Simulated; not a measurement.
All numbers below come from DFT PBE, scalar-relativistic, plane waves, PAW. Settings: cutoff 420 eV, Γ-centred meshes spaced at most about 0.3 Å⁻¹, and about 0.25 Å⁻¹ or finer for metals (2π included), Gaussian smearing. No spin polarisation.

Each guess is relaxed in cell and atoms at zero pressure, on a coarse mesh first where it starts far from rest and then on a converged one. The steps can't lower the symmetry of the start, but it can rise. Energies are static (0 K, no zero-point motion).

Two unrelaxed guesses for Ti₂SnTe₃:

A.

Space group P6/mmm (No. 191). a = 6.505 Å, b = 6.505 Å, c = 4.291 Å, α = 90.00°, β = 90.00°, γ = 120.00°
| atom | site | symmetry | x | y | z |
| --- | --- | --- | --- | --- | --- |
| Ti | 2c | -6m2 | 0.6667 | 0.3333 | 0.0000 |
| Sn | 1a | 6/mmm | 0.0000 | 0.0000 | 0.0000 |
| Te | 3g | mmm | 0.5000 | 0.5000 | 0.5000 |

B.

Space group P-4m2 (No. 115). a = 4.155 Å, b = 4.155 Å, c = 9.165 Å, α = 90.00°, β = 90.00°, γ = 90.00°
| atom | site | symmetry | x | y | z |
| --- | --- | --- | --- | --- | --- |
| Ti | 2g | 2mm. | 0.5000 | 0.0000 | 0.7392 |
| Sn | 1b | -4m2 | 0.5000 | 0.5000 | 0.0000 |
| Te | 2g | 2mm. | 0.5000 | 0.0000 | 0.3838 |
| Te | 1a | -4m2 | 0.0000 | 0.0000 | 0.0000 |

Question: Do they relax into the same structure? If not, which is lower?

Answer: No. B ends lower, by 210 meV/atom. A: P6/mmm at 26.2 Å³/atom → P6/mmm at 28.0 Å³/atom; B: P-4m2 at 26.4 Å³/atom → P-4m2 at 23.8 Å³/atom. Counting Te atoms around Sn and Ti (those within 1.25 times the shortest such distance or 1.15 times the sum of covalent radii, 1.27 where that leaves under three; a plus sign parts nearer from farther groups; the shortest distance is added where it exceeds 1.18 times the sum of covalent radii), the end of A has Ti 6, Sn 12 from 4.1 Å and the end of B has Ti 7, Sn 4+4. End of A. Conventional cell: a = 7.366 Å, c = 3.572 Å. Around Ti lie 6 Te at 2.78 Å; Sn has 2 Sn at 3.57 Å and 12 Te at 4.09 Å; Te is surrounded by 4 Ti at 2.78 Å, 6 Te at 3.57–3.68 Å and 4 Sn at 4.09 Å. End of B. Conventional cell: a = 4.190 Å, c = 8.121 Å. Around Ti lie 7 Te at 2.94–3.10 Å and 2 Sn at 2.98 Å; Sn is surrounded by 4 Te at 2.96 Å, 4 Ti at 2.98 Å and 4 Te at 3.70 Å; around Te on a site of symmetry 2mm lie 5 Ti at 2.94–3.10 Å; 1 more site not described.

Ends held by symmetry can be saddle points. Neither end is the lowest form computed: that has space group I4/mmm (No. 139) and lies 7 meV/atom below the better end. Spin–orbit coupling, which can matter for Te, is left out. Some structure types and database cells were kept out of the candidates from the start, so a known form may be missing.
